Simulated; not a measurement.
**What DFT gives for LaN**

```yaml
crystal:
  lattice:
    - [0.00000, 2.72959, 2.72959]
    - [2.72959, 0.00000, 2.72959]
    - [2.72959, 2.72959, 0.00000]
  atoms:
    - { symbol: La, position: [0.00000, 0.00000, 0.00000] }
    - { symbol: N, position: [0.50000, 0.50000, 0.50000] }
```

Single point with r2SCAN, no spin polarisation. Cutoff 500 eV, PAW datasets, 8×8×8 Γ-centred k mesh, fermi-dirac filling (width 0.0703 eV).

**Question.** Is there a gap, and of what kind?

**Answer.** The gap is 0.61 eV, direct at the points sampled.

**Question.** Are the atoms at rest?

**Answer.** The forces vanish by the symmetry of the sites.

**Question.** Is the cell too large or too small?

**Answer.** The pressure is -9.4 GPa (compression positive), so with the atoms held at these fractions the cell would first shrink.

**Question.** Which element gives electrons and which takes them?

**Answer.** Bader charges in e: La +1.84, N -1.84. In the mean La gives up most and N takes most.

Origin: a known structure type with other elements, at an estimated volume, so it need not be a known compound. Caveats: f levels without a U or exact exchange are poorly placed.

Run time: the run behind this (2 atoms in its input) needed 11 s of wall time on one thread (processor not recorded). The program was a development build.
